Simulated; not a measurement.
# MoS2/WS2: band offsets and transmission through a thin layer, part 3 of 5

Aim: the band alignment of MoS2/WS2 and what a thin layer of the second crystal passes. The lead is MoS2 2H layers and the layer set into it WS2 2H layers, on a common net of side 3.17 Å (+0.0 % and +0.0 % against typed lattice constants near PBE's). Layer spacings come from each crystal relaxed along the normal on that net, and the joins take the mean spacing. The first steps treat the bulk crystals alone.

PBE+D3(BJ) DFT, plane waves, PAW files (the session's first sound run).

So far. Step 5 (Band edges, crystal WS2 2H layers): The searched edges give 0.878 eV, against 0.885 eV on the mesh. Step 6 (Transmission through the layer, stack MoS2 24 / WS2 6 …): At the listed wavevectors the lead's channels close after -0.43 eV and open again at +0.37 eV (grid energies). At +0.57 eV, 0.2 eV over the upper of these grid energies, the mean transmission is 0.18, and at -0.63 eV it is 0.49.

## (7) T(E) of the stack, stack MoS2 24 / WS2 12, barrier thickness 24.24 Å

Level of this step: PBE DFT, plane waves, PAW files; ballistic transmission by layer matching, the first crystal as both leads.

System of this step: MoS2 (24) / WS2 (12). The cell holds 36 atoms: 24 S, 8 Mo and 4 W. Cell: a = 3.170 Å, b = 3.170 Å, c = 72.510 Å, α = 90.0°, β = 90.0°, γ = 120.0°. Regions: 0: MoS2, 24 atoms (16 S and 8 Mo); 1: WS2, 12 atoms (8 S and 4 W). The structure's axis is c.

A thicker layer on the same net, with the same lead.

input.yaml

```yaml
crystal:
  lattice:
    - [3.17, 0.0, 0.0]
    - [-1.585, 2.74530053, 0.0]
    - [0.0, 0.0, 72.5097100052]
  atoms:
    - { symbol: S, position: [0.3333333333, 0.6666666667, 0.0] }
    - { symbol: Mo, position: [0.0, 0.0, 0.0214985638] }
    - { symbol: S, position: [0.3333333333, 0.6666666667, 0.0429971277] }
    - { symbol: S, position: [0.0, 0.0, 0.0831973817] }
    - { symbol: Mo, position: [0.3333333333, 0.6666666667, 0.1046959455] }
    - { symbol: S, position: [0.0, 0.0, 0.1261945094] }
    - { symbol: S, position: [0.3333333333, 0.6666666667, 0.1663947634] }
    - { symbol: Mo, position: [0.0, 0.0, 0.1878933273] }
    - { symbol: S, position: [0.3333333333, 0.6666666667, 0.2093918911] }
    - { symbol: S, position: [0.0, 0.0, 0.2495921451] }
    - { symbol: Mo, position: [0.3333333333, 0.6666666667, 0.271090709] }
    - { symbol: S, position: [0.0, 0.0, 0.2925892728] }
    - { symbol: S, position: [0.3333333333, 0.6666666667, 0.3327895269] }
    - { symbol: Mo, position: [0.0, 0.0, 0.3542880907] }
    - { symbol: S, position: [0.3333333333, 0.6666666667, 0.3757866545] }
    - { symbol: S, position: [0.0, 0.0, 0.4159869086] }
    - { symbol: Mo, position: [0.3333333333, 0.6666666667, 0.4374854724] }
    - { symbol: S, position: [0.0, 0.0, 0.4589840362] }
    - { symbol: S, position: [0.3333333333, 0.6666666667, 0.4991842903] }
    - { symbol: Mo, position: [0.0, 0.0, 0.5206828541] }
    - { symbol: S, position: [0.3333333333, 0.6666666667, 0.542181418] }
    - { symbol: S, position: [0.0, 0.0, 0.582381672] }
    - { symbol: Mo, position: [0.3333333333, 0.6666666667, 0.6038802358] }
    - { symbol: S, position: [0.0, 0.0, 0.6253787997] }
    - { symbol: S, position: [0.3333333333, 0.6666666667, 0.6656429255] }
    - { symbol: W, position: [0.0, 0.0, 0.687281545] }
    - { symbol: S, position: [0.3333333333, 0.6666666667, 0.7089201644] }
    - { symbol: S, position: [0.0, 0.0, 0.7492481621] }
    - { symbol: W, position: [0.3333333333, 0.6666666667, 0.7708867816] }
    - { symbol: S, position: [0.0, 0.0, 0.792525401] }
    - { symbol: S, position: [0.3333333333, 0.6666666667, 0.8328533987] }
    - { symbol: W, position: [0.0, 0.0, 0.8544920181] }
    - { symbol: S, position: [0.3333333333, 0.6666666667, 0.8761306376] }
    - { symbol: S, position: [0.0, 0.0, 0.9164586352] }
    - { symbol: W, position: [0.3333333333, 0.6666666667, 0.9380972547] }
    - { symbol: S, position: [0.0, 0.0, 0.9597358741] }
kpoints:
  mp_grid: { grid: [12, 12, 1] }
scf:
  occupations: { method: fermi_dirac, width: 0.02585 }
  max_iter: 120
hamiltonian:
  xc: pbe
output:
  eigenvalues: true
  transmission:
    leads: [[9, 15]]
    kpoints: [[0.0, 0.0], [0.1771, 0.1771]]
    e_range: [-1.88, 2.42]
    de: 0.05
  write_potential: true
  write_density: true
  volumetric_format: npy
  elf: true
```

Started as:

```bash
$ dft run input.yaml --threads 8 --pin off --max-ram 20480MiB --backend cpu --events-out ev --progress --plain --runs-dir out
```

Numbers of over 12 decimals in the logs are rounded to 6 here.

Output:

```text
[...]
Crystal: 36 atoms, lattice volume = 631.023 Å³
Basis set: ecut = 420 eV, 12279 PW (Γ)
Bands: 192, of which v1, the nominal top of the filled ones, is band 156 counted from 1 (155 counted from 0)
Symmetry: 12 space group operations
[...]
k-points: 19 of 144
[...]
SCF iter   1: F=—  HF=-102867.369355 eV  |F-HF|=—  |Δ(HF+E_count)|=         —  Δρ=5.44e-3  dr2=8.92e-2  ethr=1.77e-3  ⟨swp⟩=6.0  Hψ=14986  notcnv=0  defer=2
[...]
SCF iter   9: F=-102867.431368 eV  HF=-102867.431368 eV  |F-HF|=4.26e-8  |Δ(HF+E_count)|=   1.25e-7  Δρ=2.93e-6  dr2=9.34e-8  ethr=3.21e-11  ⟨swp⟩=7.2  Hψ=13375  notcnv=0
SCF 1 converged in 9 iterations: F = -102867.431368 eV  dr2 = 9.34e-8
[...]
transmission: 23 of 204 steps passed
transmission: 41 of 204 steps passed
[...]
transmission: 204 of 204 steps passed
SCF converged after 9 iterations
Free energy (F): -102867.431368 eV
[...]
Internal energy: -102867.431368 eV  (E = F + TS)
E sigma→0 (E₀):  -102867.431368 eV
Entropy (-TS):   -0.000000 eV (-0.000 meV/atom)
Fermi energy:    11.926118 eV
[...]
--- Band table (eV; the first three rows and the last of 19) ---
  k-point 0: bands = [... 152 lower, 11.4336, 11.4942, 11.5263, 11.6065, 13.4890, 13.4890, 13.4892, 13.4892, ... 32 higher]
  k-point 1: bands = [... 152 lower, 11.2259, 11.2614, 11.2997, 11.3595, 13.3825, 13.3853, 13.3898, 13.3957, ... 32 higher]
  k-point 2: bands = [... 152 lower, 10.6422, 10.6622, 10.7018, 10.7180, 12.9332, 12.9691, 13.0182, 13.0815, ... 32 higher]
  k-point 18: bands = [... 152 lower, 10.8090, 10.8664, 10.9361, 10.9948, 12.4287, 12.4287, 12.4291, 12.4291, ... 32 higher]
--- Transmission ---
  basis      : 85 plane waves across, 102 finite elements along
  points     : 2, as listed
[...]
channels       : 0.000000e0 a spin
[...]
slowest decay  : 0.1919 /Å at (0.1771, 0.1771)
  junction   : crystal 0 to crystal 0, 28.71 to 89.15 Å
    transmission   : 0.000000e0 a spin
[...]
```

It took 29 s on 8 threads of Intel Xeon at 2.70GHz, shared host; peak memory 5.3 GiB.

Numbers from this step:

```
free energy  : -102867.4314 eV
Fermi energy : 11.93 eV
```

One spin. The transmission, mean over the listed wavevectors by energy, zero at the Fermi level:

| energy (eV) | transmission, mean over the listed wavevectors |
| --- | --- |
| -1.88 | 0.406 |
| -1.78 | 0.376 |
| -1.63 | 0 |
| -1.53 | 0 |
| -1.43 | 0.285 |
| -1.28 | 0.375 |
| -1.18 | 0.434 |
| -1.08 | 0.485 |
| -0.98 | 0.499 |
| -0.93 | 0.488 |
| -0.83 | 0.455 |
| -0.73 | 0.446 |
| -0.58 | 0.499 |
| -0.48 | 0.323 |
| -0.38 | 0 |
| -0.23 | 0 |
| -0.13 | 0 |
| -0.03 | 0 |
| 0.02 | 0 |
| 0.12 | 0 |
| 0.22 | 0 |
| 0.32 | 0 |
| 0.42 | 0.00229 |
| 0.57 | 0.0521 |
| 0.67 | 0.398 |
| 0.72 | 0.497 |
| 0.77 | 0.439 |
| 0.92 | 0.462 |
| 0.97 | 0.496 |
| 1.02 | 0.490 |
| 1.12 | 0.282 |
| 1.27 | 0.00103 |
| 1.32 | 0.500 |
| 1.37 | 0.0957 |
| 1.47 | 0 |
| 1.62 | 0 |
| 1.72 | 0.0130 |
| 1.82 | 0.0197 |
| 1.97 | 8.5e-5 |
| 2.07 | 0 |
| 2.17 | 0 |
| 2.32 | 0 |
| 2.42 | 0 |

ELF in the ca plane at fractional y = 0.667, with atoms of S and Mo and W within 0.2 Å of it. It is the smooth field of the valence electrons, not physical close to the nuclei.

Ten even steps from '0' (0.03) to '9' (0.93), each cell a mean:
```
26787642236787730012331232123210015777753235
26887642236788730001221232112210015787753235
04677422224676410267774222367764103677632223
01243246742343101798887412688898400234236752
00011376674110004996147523662389710012265365
00011376574110004995037423661289810012265266
00233257752332102898787422687799500134236763
03566423323666410377875222368875102566522323
```
Columns run along c (16.0 Å, from fractional 0.57 to 0.79 of the cell), rows up along a (3.2 Å). Atoms in or near the plane, at fractional coordinates: Mo at (0.60, 0.33), S at (0.67, 0.33), S at (0.71, 0.33), W at (0.77, 0.33).

Electrostatic potential energy in the ca plane at fractional y = 0.667, with atoms of S and Mo and W within 0.2 Å of it. With pseudopotentials it is smooth inside the atoms' cores, unlike the true potential.

Ten even steps from '0' (-51 eV) to '9' (16 eV), each cell a mean:
```
99888899999888999999998766899999999988899899
99888899999888999999998766899999999988899999
99998887788889999998888877888899999998887778
99999852147999999985458888864469999999863236
99999610015899999953436899844447999999730004
99999610005899999954436899744447999999730003
99999741137999999974457888864468999999852126
99999886678899999998888878888899999998887678
```
Columns run along c (16.0 Å, from fractional 0.57 to 0.79 of the cell; values clipped at the 3rd and 97th percentile), rows up along a (3.2 Å). Atoms in or near the plane, at fractional coordinates: Mo at (0.60, 0.33), S at (0.67, 0.33), S at (0.71, 0.33), W at (0.77, 0.33).

Valence density in the ca plane at fractional y = 0.667, with atoms of S and Mo and W within 0.2 Å of it. It is the smooth field of the valence electrons, not physical close to the nuclei.

Values in e/Å³, 5 rows by 16 columns, each cell a mean:
```
0.2 0.7 0.3 0.1 0.1 0.3 0.5 0.3 0.4 0.5 0.1 0.1 0.2 0.7 0.4 0.2
0.5 0.5 0.4 0.4 0.1 0.2 0.4 0.6 0.5 0.3 0.1 0.2 0.5 0.5 0.4 0.4
0.9 0.3 0.8 0.9 0.2 0.1 0.4 4.1 1.6 0.2 0.1 0.7 0.9 0.4 0.7 0.9
0.8 0.3 0.8 0.8 0.3 0.1 0.5 5.3 2.1 0.1 0.1 0.8 0.8 0.4 0.8 0.8
0.7 0.4 0.6 0.6 0.1 0.2 0.4 1.4 0.6 0.3 0.1 0.4 0.7 0.4 0.5 0.7
```
Columns run along c (16.0 Å, from fractional 0.00 to 0.22 of the cell), rows up along a (3.2 Å). Atoms in or near the plane, at fractional coordinates: S at (0.04, 0.33), Mo at (0.10, 0.33), S at (0.17, 0.33), S at (0.21, 0.33).

At the listed wavevectors the lead's channels close after -0.43 eV and open again at +0.37 eV (grid energies). At +0.57 eV, 0.2 eV over the upper of these grid energies, the mean transmission is 0.052, and at -0.63 eV it is 0.49.

## (8) T(E) of the stack, stack MoS2 24 / WS2 18, barrier thickness 36.37 Å

System of this step: MoS2 (24) / WS2 (18). The cell holds 42 atoms: 28 S, 8 Mo and 6 W. Its edges and angles: a = 3.170 Å, b = 3.170 Å, c = 84.634 Å, α = 90.0°, β = 90.0°, γ = 120.0°. Regions: 0: MoS2, 24 atoms (16 S and 8 Mo); 1: WS2, 18 atoms (12 S and 6 W). The structure's axis is c.

A thicker layer on the same net, with the same lead.

input.yaml

```yaml
crystal:
  lattice:
    - [3.17, 0.0, 0.0]
    - [-1.585, 2.74530053, 0.0]
    - [0.0, 0.0, 84.6340929222]
  atoms:
    - { symbol: S, position: [0.3333333333, 0.6666666667, 0.0] }
    - { symbol: Mo, position: [0.0, 0.0, 0.0184187551] }
    - { symbol: S, position: [0.3333333333, 0.6666666667, 0.0368375102] }
    - { symbol: S, position: [0.0, 0.0, 0.071278817] }
    - { symbol: Mo, position: [0.3333333333, 0.6666666667, 0.0896975721] }
    - { symbol: S, position: [0.0, 0.0, 0.1081163272] }
    - { symbol: S, position: [0.3333333333, 0.6666666667, 0.142557634] }
    - { symbol: Mo, position: [0.0, 0.0, 0.1609763891] }
    - { symbol: S, position: [0.3333333333, 0.6666666667, 0.1793951442] }
    - { symbol: S, position: [0.0, 0.0, 0.213836451] }
    - { symbol: Mo, position: [0.3333333333, 0.6666666667, 0.2322552061] }
    - { symbol: S, position: [0.0, 0.0, 0.2506739612] }
    - { symbol: S, position: [0.3333333333, 0.6666666667, 0.285115268] }
    - { symbol: Mo, position: [0.0, 0.0, 0.3035340231] }
    - { symbol: S, position: [0.3333333333, 0.6666666667, 0.3219527782] }
    - { symbol: S, position: [0.0, 0.0, 0.356394085] }
    - { symbol: Mo, position: [0.3333333333, 0.6666666667, 0.3748128401] }
    - { symbol: S, position: [0.0, 0.0, 0.3932315952] }
    - { symbol: S, position: [0.3333333333, 0.6666666667, 0.427672902] }
    - { symbol: Mo, position: [0.0, 0.0, 0.4460916571] }
    - { symbol: S, position: [0.3333333333, 0.6666666667, 0.4645104122] }
    - { symbol: S, position: [0.0, 0.0, 0.498951719] }
    - { symbol: Mo, position: [0.3333333333, 0.6666666667, 0.5173704741] }
    - { symbol: S, position: [0.0, 0.0, 0.5357892292] }
    - { symbol: S, position: [0.3333333333, 0.6666666667, 0.5702852578] }
    - { symbol: W, position: [0.0, 0.0, 0.5888240046] }
    - { symbol: S, position: [0.3333333333, 0.6666666667, 0.6073627514] }
    - { symbol: S, position: [0.0, 0.0, 0.6419135018] }
    - { symbol: W, position: [0.3333333333, 0.6666666667, 0.6604522486] }
    - { symbol: S, position: [0.0, 0.0, 0.6789909954] }
    - { symbol: S, position: [0.3333333333, 0.6666666667, 0.7135417458] }
    - { symbol: W, position: [0.0, 0.0, 0.7320804926] }
    - { symbol: S, position: [0.3333333333, 0.6666666667, 0.7506192394] }
    - { symbol: S, position: [0.0, 0.0, 0.7851699898] }
    - { symbol: W, position: [0.3333333333, 0.6666666667, 0.8037087366] }
    - { symbol: S, position: [0.0, 0.0, 0.8222474834] }
    - { symbol: S, position: [0.3333333333, 0.6666666667, 0.8567982338] }
    - { symbol: W, position: [0.0, 0.0, 0.8753369806] }
    - { symbol: S, position: [0.3333333333, 0.6666666667, 0.8938757274] }
    - { symbol: S, position: [0.0, 0.0, 0.9284264778] }
    - { symbol: W, position: [0.3333333333, 0.6666666667, 0.9469652246] }
    - { symbol: S, position: [0.0, 0.0, 0.9655039714] }
kpoints:
  mp_grid: { grid: [12, 12, 1] }
scf:
  occupations: { method: fermi_dirac, width: 0.02585 }
  max_iter: 120
hamiltonian:
  xc: pbe
output:
  eigenvalues: true
  transmission:
    leads: [[9, 15]]
    kpoints: [[0.0, 0.0], [0.1771, 0.1771]]
    e_range: [-1.88, 2.42]
    de: 0.05
  write_potential: true
  write_density: true
  volumetric_format: npy
```

Output:

```text
[...]
Crystal: 42 atoms, lattice volume = 736.537 Å³
Basis set: ecut = 420 eV, 14359 PW (Γ)
Bands: 224, of which v1, the nominal top of the filled ones, is band 182 counted from 1 (181 counted from 0)
Symmetry: 12 space group operations
[...]
k-points: 19 of 144
[...]
k-point 18: bands = [... 178 lower, 10.9190, 10.9696, 11.0175, 11.0524, 12.4758, 12.4758, 12.4762, 12.4762, ... 38 higher]
--- Transmission ---
  basis      : 85 plane waves across, 119 finite elements along
  points     : 2, as listed
[...]
channels       : 0.000000e0 a spin
[...]
slowest decay  : 0.1900 /Å at (0.1771, 0.1771)
  junction   : crystal 0 to crystal 0, 28.71 to 101.27 Å
    transmission   : 0.000000e0 a spin
[...]
[key lines of the parts left out:]
SCF converged after 10 iterations
Free energy (F): -127250.158733 eV
Fermi energy:    11.980829 eV
```

The job ended after 48 s (8 threads; peak memory 6.9 GiB).

At the listed wavevectors the lead's channels close after -0.43 eV and open again at +0.37 eV (grid energies). At +0.57 eV, 0.2 eV over the upper of these grid energies, the mean transmission is 0.022, and at -0.63 eV it is 0.48. In the worse lead the potential repeats within 0.1 meV, which the program lets pass.

## (9) Transmission through the layer, stack MoS2 24 / WS2 24, barrier thickness 48.49 Å

System of this step: MoS2 (24) / WS2 (24). The cell holds 48 atoms: 32 S, 8 Mo and 8 W. Cell: a = 3.170 Å, b = 3.170 Å, c = 96.758 Å, α = 90.0°, β = 90.0°, γ = 120.0°. Regions: 0: MoS2, 24 atoms (16 S and 8 Mo); 1: WS2, 24 atoms (16 S and 8 W). The structure's axis is c.

A thicker layer on the same net, with the same lead.

input.yaml

```yaml
crystal:
  lattice:
    - [3.17, 0.0, 0.0]
    - [-1.585, 2.74530053, 0.0]
    - [0.0, 0.0, 96.7584758392]
  atoms:
    - { symbol: S, position: [0.3333333333, 0.6666666667, 0.0] }
    - { symbol: Mo, position: [0.0, 0.0, 0.0161107812] }
    - { symbol: S, position: [0.3333333333, 0.6666666667, 0.0322215623] }
    - { symbol: S, position: [0.0, 0.0, 0.0623471791] }
    - { symbol: Mo, position: [0.3333333333, 0.6666666667, 0.0784579602] }
    - { symbol: S, position: [0.0, 0.0, 0.0945687414] }
    - { symbol: S, position: [0.3333333333, 0.6666666667, 0.1246943582] }
    - { symbol: Mo, position: [0.0, 0.0, 0.1408051393] }
    - { symbol: S, position: [0.3333333333, 0.6666666667, 0.1569159205] }
    - { symbol: S, position: [0.0, 0.0, 0.1870415373] }
    - { symbol: Mo, position: [0.3333333333, 0.6666666667, 0.2031523184] }
    - { symbol: S, position: [0.0, 0.0, 0.2192630996] }
    - { symbol: S, position: [0.3333333333, 0.6666666667, 0.2493887164] }
    - { symbol: Mo, position: [0.0, 0.0, 0.2654994975] }
    - { symbol: S, position: [0.3333333333, 0.6666666667, 0.2816102787] }
    - { symbol: S, position: [0.0, 0.0, 0.3117358954] }
    - { symbol: Mo, position: [0.3333333333, 0.6666666667, 0.3278466766] }
    - { symbol: S, position: [0.0, 0.0, 0.3439574577] }
    - { symbol: S, position: [0.3333333333, 0.6666666667, 0.3740830745] }
    - { symbol: Mo, position: [0.0, 0.0, 0.3901938557] }
    - { symbol: S, position: [0.3333333333, 0.6666666667, 0.4063046368] }
    - { symbol: S, position: [0.0, 0.0, 0.4364302536] }
    - { symbol: Mo, position: [0.3333333333, 0.6666666667, 0.4525410348] }
    - { symbol: S, position: [0.0, 0.0, 0.4686518159] }
    - { symbol: S, position: [0.3333333333, 0.6666666667, 0.4988252975] }
    - { symbol: W, position: [0.0, 0.0, 0.5150410348] }
    - { symbol: S, position: [0.3333333333, 0.6666666667, 0.531256772] }
    - { symbol: S, position: [0.0, 0.0, 0.5614781184] }
    - { symbol: W, position: [0.3333333333, 0.6666666667, 0.5776938557] }
    - { symbol: S, position: [0.0, 0.0, 0.5939095929] }
    - { symbol: S, position: [0.3333333333, 0.6666666667, 0.6241309393] }
    - { symbol: W, position: [0.0, 0.0, 0.6403466766] }
    - { symbol: S, position: [0.3333333333, 0.6666666667, 0.6565624138] }
    - { symbol: S, position: [0.0, 0.0, 0.6867837602] }
    - { symbol: W, position: [0.3333333333, 0.6666666667, 0.7029994975] }
    - { symbol: S, position: [0.0, 0.0, 0.7192152348] }
    - { symbol: S, position: [0.3333333333, 0.6666666667, 0.7494365812] }
    - { symbol: W, position: [0.0, 0.0, 0.7656523184] }
    - { symbol: S, position: [0.3333333333, 0.6666666667, 0.7818680557] }
    - { symbol: S, position: [0.0, 0.0, 0.8120894021] }
    - { symbol: W, position: [0.3333333333, 0.6666666667, 0.8283051393] }
    - { symbol: S, position: [0.0, 0.0, 0.8445208766] }
    - { symbol: S, position: [0.3333333333, 0.6666666667, 0.874742223] }
    - { symbol: W, position: [0.0, 0.0, 0.8909579602] }
    - { symbol: S, position: [0.3333333333, 0.6666666667, 0.9071736975] }
    - { symbol: S, position: [0.0, 0.0, 0.9373950439] }
    - { symbol: W, position: [0.3333333333, 0.6666666667, 0.9536107812] }
    - { symbol: S, position: [0.0, 0.0, 0.9698265184] }
kpoints:
  mp_grid: { grid: [12, 12, 1] }
scf:
  occupations: { method: fermi_dirac, width: 0.02585 }
  max_iter: 120
hamiltonian:
  xc: pbe
output:
  eigenvalues: true
  transmission:
    leads: [[9, 15]]
    kpoints: [[0.0, 0.0], [0.1771, 0.1771]]
    e_range: [-1.88, 2.42]
    de: 0.05
  write_potential: true
  write_density: true
  volumetric_format: npy
```

Output:

```text
[...]
Crystal: 48 atoms, lattice volume = 842.051 Å³
Basis set: ecut = 420 eV, 16403 PW (Γ)
Bands: 256, of which v1, the nominal top of the filled ones, is band 208 counted from 1 (207 counted from 0)
Symmetry: 12 space group operations
[...]
k-points: 19 of 144
[...]
k-point 18: bands = [... 204 lower, 10.9970, 11.0361, 11.0696, 11.0924, 12.5111, 12.5111, 12.5115, 12.5115, ... 44 higher]
--- Transmission ---
  basis      : 85 plane waves across, 138 finite elements along
  points     : 2, as listed
[...]
channels       : 0.000000e0 a spin
[...]
slowest decay  : 0.1888 /Å at (0.1771, 0.1771)
  junction   : crystal 0 to crystal 0, 28.71 to 113.40 Å
    transmission   : 0.000000e0 a spin
[...]
[key lines of the parts left out:]
SCF converged after 10 iterations
Free energy (F): -151632.886038 eV
Fermi energy:    12.020875 eV
```

The job ended after 56 s (8 threads; peak memory 8.9 GiB).

One spin. Table of transmission, mean over the listed wavevectors by energy, zero at the Fermi level:

```csv
energy (eV),"transmission, mean over the listed wavevectors"
-1.780,0.250
-1.580,0
-1.380,0.363
-1.280,0.496
-1.180,0.424
-1.030,0.498
-0.980,0.489
-0.780,0.500
-0.580,0.482
-0.380,0
-0.180,0
0.020,0
0.220,0
0.420,4.7e-6
0.620,0.374
0.820,0.493
0.970,0.494
1.020,0.451
1.220,0.0240
1.420,0
1.620,0
1.820,0.0970
2.020,0
2.220,0
2.420,0
```

At the listed wavevectors the lead's channels close after -0.48 eV and open again at +0.37 eV (grid energies). At +0.57 eV, 0.2 eV over the upper of these grid energies, the mean transmission is 0.013, and at -0.68 eV it is 0.43. In the worse lead the potential repeats within 0.1 meV, which the program lets pass.

[end of part 3 of 5]

[Logs are printed without paths, hosts, clocks, repeated set-up lines and the standing remarks that a program may print on its own settings, such as how far it seeks lower states.]

[Hosts, paths, dates, database ids (printed as entryN), source tags and the programs' standing remarks are cut or masked in the printed files.]
